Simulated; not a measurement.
Two states of MnSbPd

```
Pd Sb Mn
1.0
     4.53734    0.00000    0.00000
     0.38235    6.24231    0.00000
     0.00000    0.00000   19.26350
Pd Sb Mn
2 2 2
Direct
  0.26089 0.70022 0.44563
  0.77927 0.22920 0.55556
  0.22722 0.23978 0.44626
  0.76933 0.74536 0.54738
  0.79530 0.48094 0.44125
  0.29529 0.99523 0.55875
```

Single point with r2SCAN, dipole correction along c. Cutoff 500 eV, PAW datasets, 4×3×1 (shifted by 0.5, 0, 0 steps) k mesh, fermi-dirac filling (width 0.018 eV).

State A: Mn5 up, Mn6 down (collinear spin). State B: Mn5 up, Mn6 up (collinear spin).

Problem. Compare the two self-consistent states.

Solution. State B is lower by 2.0 meV an atom at zero smearing. So small a gap isn't resolved on this mesh where a state is a metal.

| state | free energy (meV/atom) | largest moment in a small sphere (μB) | net moment (μB/cell) | gap on mesh (eV) | pressure (GPa) | largest force (eV/Å) |
| --- | --- | --- | --- | --- | --- | --- |
| A | 2.0 | 4.05 | 0.31 | metal | -0.9 | 2.56 |
| B | 0.0 | 4.08 | 8.00 | metal | -0.7 | 2.65 |

Origin: a slab in vacuum, so it need not be a known compound. Caveats: the exchange-correlation potential is rough where the density is thin; the k mesh is coarse if the cell is a metal; atoms or cell far from equilibrium; stress is the mean over slab and vacuum.

Time and hardware: of two timed runs behind this (inputs of 6 atoms), the shorter took 5.7 min of wall time and the longer 6.5 min, on one thread (processor not recorded). The program was a development build.
